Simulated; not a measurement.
# K2PtBr6 (K2PtCl6 type): one cell under locks on the spin (series 3), part 3 of 3

Aim: hold or release the moments of K2PtBr6 (K2PtCl6 type) in several ways at one fixed cell, and compare the energies. Cell and atoms stay fixed. The cell was built by placing the elements on the sites of a structure type; the runs don't test whether it is the stable form.

DFT PBEsol+U (U_eff = 4 eV on Pt d), plane waves, PAW, no spin–orbit coupling unless a run says so. The steps go on from the part before.

### Step 4. Total moment locked, 2.00 μB per cell

Input file input.yaml:

```yaml
crystal:
  lattice:
    - [0.0, 5.17499895, 5.17499895]
    - [5.17499895, 0.0, 5.17499895]
    - [5.17499895, 5.17499895, 0.0]
  atoms:
    - { symbol: K, position: [0.25, 0.25, 0.25] }
    - { symbol: K, position: [0.75, 0.75, 0.75] }
    - { symbol: Pt, position: [0.0, 0.0, 0.0], spin: 2.0 }
    - { symbol: Br, position: [0.755, 0.245, 0.245] }
    - { symbol: Br, position: [0.245, 0.755, 0.755] }
    - { symbol: Br, position: [0.245, 0.755, 0.245] }
    - { symbol: Br, position: [0.755, 0.245, 0.755] }
    - { symbol: Br, position: [0.245, 0.245, 0.755] }
    - { symbol: Br, position: [0.755, 0.755, 0.245] }
basis:
  ecutwfc: 420
  ecutrho_ratio: 4
kpoints:
  mp_grid: { grid: [3, 3, 3] }
hamiltonian:
  xc: pbesol
  hubbard: { sites: [{ site: 2, l: d, u_eff: 4.0 }] }
scf:
  occupations: { method: gaussian, width: 0.05 }
  lower_state_search: "off"
  max_iter: 150
output:
  forces: true
  stress: true
  eigenvalues: true
  populations: true
  hubbard: { sites: [{ site: 2, l: d }] }
magnetization:
  spin_polarized: true
  initial_magnetization: 2.0
  spin_locking: { lock_magnetization: hard }
```

The lock stays on to the end, so the result is a constrained state.

The run is started by

```bash
> dft run input.yaml --threads 4 --pin off --max-ram 6144MiB --backend cpu --events-out ev --progress --plain --runs-dir out
```

The program printed, cut to the lines that bear on the results:

```text
Warning: output.stress: scf.convergence.dr2_threshold = 1e-7 eV (the SCF's general default) is looser than the 9e-10 eV advised for a printed stress (1e-10 eV for each atom of the cell: 9). What an SCF threshold leaves in a stress goes as its square root, and in the free energy as the [...]
Warning: RAYON_NUM_THREADS=4 ignored (pool sized by the plan → 4); use --threads N
[...]
     5     Br      7.2638     0.2407
     6     Br      7.2638     0.2407
     7     Br      7.2638     0.2407
     8     Br      7.2638     0.2407
  spilling = 0.004099 (of n_electrons = 78.000000)
--- Occupation matrices: 1 shell (run DFT+U table (all-electron-ortho-atomic); ε = 2.44e-3) ---
  Pt2 d_5D: site group Oh (m-3m)
  Pt2 d_5D up     Tr n = 4.6665  λ = 0.842 0.842 0.995 0.995 0.995  [2× z2 0.50 (Eg 1.00) Eg(1.00) | 3× xz 0.33 (T2g 1.00) T2g(1.00)]
  Pt2 d_5D dn     Tr n = 4.1076  λ = 0.569 0.569 0.990 0.990 0.990  [2× z2 0.50 (Eg 1.00) Eg(1.00) | 3× xz 0.33 (T2g 1.00) T2g(1.00)]
  Tr n, λ and their labels are of the run-group-symmetrised matrices; stabiliser: 48 of 96 elements of G0×{1,Θ} (closed), max defect 3.0e-15 at τ = 5.2e-4
```

Run time: 3.9 s. Hardware: 4 threads of Arm Neoverse V1, shared host; peak memory 0.73 GiB.

Result: no gap, pressure -0.7 GPa, moments in spheres Pt 0.56; Br 0.16 μB, largest force component 0.08 eV/Å, 48 symmetry operations imposed.

The shells' filling, with natural orbitals sorted by occupation:

```csv
shell,channel,electrons,over 0.8,0.2 to 0.8,under 0.2
Pt 5d (atom 3),up,4.67,5,0,0
Pt 5d (atom 3),down,4.11,3,2,0
```

### Step 5. Results

The summary covers parts 1 to 3.

Energies count from the lowest free state and have the smearing extrapolated to zero; for held moments they are taken at the target, with the constraint's term.

| start | energy (meV/atom) | gap (eV) | pressure (GPa) | largest moment (μB) | SCF cycles | time |
| --- | --- | --- | --- | --- | --- | --- |
| ferromagnetic start, free, symmetry kept, no search (earlier series) | 0.0 | 0.98 | -2.2 | 0.00 | 16 | 4.9 s |
| total moment locked, 2.00 μB per cell [held] | 163.6 | metal | -0.7 | 0.56 | 10 | 3.9 s |
| total moment locked, 4.40 μB per cell [held] | 487.1 | metal | 1.5 | 1.23 | 29 | 11 s |
| site moments held (series factor 0.8; the input gives the size) [held] | 980.0 | 1.14 | 2.8 | 3.20 | 58 | 21 s |

The one free run gives the zero. The cheapest of the held states, «total moment locked, 2.00 μB per cell», lies +164 meV/atom from the lowest free state; part of that can come from another filling of the orbitals. The lowest state found need not be the ground state, and the geometry wasn't relaxed for any of them. Spin–orbit coupling is left out.
